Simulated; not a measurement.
The calculation used an electronic-structure code, DFT PBE, scalar-relativistic, plane waves, PAW. Settings: cutoff 420 eV, Γ-centred meshes spaced at most about 0.3 Å⁻¹, and about 0.25 Å⁻¹ or finer for metals (2π included), Gaussian smearing. No spin polarisation.

All energies are static (0 K, no zero-point motion).

Question: Order these relaxed structures of Sc₂GaAs₃ by energy, lowest first, with the energy over the lowest of them.
A.

```
CELL_PARAMETERS angstrom
-1.91073 1.91073 8.53076
1.91073 -1.91073 8.53076
1.91073 1.91073 -8.53076
ATOMIC_POSITIONS crystal
Sc 0.66856 0.66856 0.00000
Sc 0.33144 0.33144 0.00000
Ga 0.00000 0.00000 0.00000
As 0.83189 0.83189 0.00000
As 0.16811 0.16811 0.00000
As 0.50000 0.50000 0.00000
```

B.

```
CELL_PARAMETERS angstrom
3.80169 0.00000 0.00000
0.00000 1.93945 7.63386
0.00000 -1.93945 7.63386
ATOMIC_POSITIONS crystal
Sc 0.00000 0.09858 0.09858
Sc 0.50000 0.89422 0.89422
Ga 0.00000 0.74955 0.74955
As 0.50000 0.24729 0.24729
As 0.00000 0.43563 0.43563
As 0.50000 0.57451 0.57451
```

C.

```
CELL_PARAMETERS angstrom
3.34011 -5.77726 0.00000
3.34011 5.77726 0.00000
-2.22418 0.00000 6.42772
ATOMIC_POSITIONS crystal
Sc 0.00000 0.00000 0.50000
Sc 0.33623 0.66377 0.50000
Sc 0.66377 0.33623 0.50000
Sc 0.50000 0.50000 0.00000
Ga 0.83179 0.16820 0.00000
Ga 0.16820 0.83179 0.00000
As 0.41696 0.07784 0.75265
As 0.92217 0.58304 0.24735
As 0.58304 0.92217 0.24735
As 0.07784 0.41696 0.75265
As 0.75825 0.75825 0.75660
As 0.24175 0.24175 0.24340
```

D.

```
CELL_PARAMETERS angstrom
-1.93374 2.73106 5.89033
1.93374 -2.73106 5.89033
1.93374 2.73106 -5.89033
ATOMIC_POSITIONS crystal
Sc 0.66704 0.66704 0.00000
Sc 0.33296 0.33296 0.00000
Ga 0.00000 0.00000 0.00000
As 0.16422 0.66422 0.50000
As 0.83578 0.33578 0.50000
As 0.50000 0.00000 0.50000
```

E.

```
CELL_PARAMETERS angstrom
3.83885 0.00000 0.00000
-1.91943 3.32454 0.00000
0.00000 0.00000 9.61261
ATOMIC_POSITIONS crystal
Sc 0.66667 0.33333 0.66549
Sc 0.33333 0.66667 0.33451
Ga 0.00000 0.00000 0.00000
As 0.00000 0.00000 0.50000
As 0.66667 0.33333 0.16012
As 0.33333 0.66667 0.83988
```

Answer: A (0 meV/atom), E (43 meV/atom), D (62 meV/atom), C (79 meV/atom), B (93 meV/atom). Forms: A I4/mmm; E P-3m1; D Immm; C C2/m; B Amm2. Counting As atoms around Ga and Sc (those within 1.25 times the shortest such distance or 1.15 times the sum of covalent radii, 1.27 where that leaves under three; a plus sign parts nearer from farther groups; a slash parts the counts of unlike sites): A has Sc 6, Ga 6; E has Sc 6, Ga 6; D has Sc 6, Ga 6; C has Sc 6, Ga 6; B has Sc 6+2/8, Ga 4+2. All come from invented guesses.

For metals, differences of a few meV/atom aren't resolved. Cells relaxed within their symmetry can be saddle points. Some candidate types were left out of the draw beforehand, so a known form may be missing.
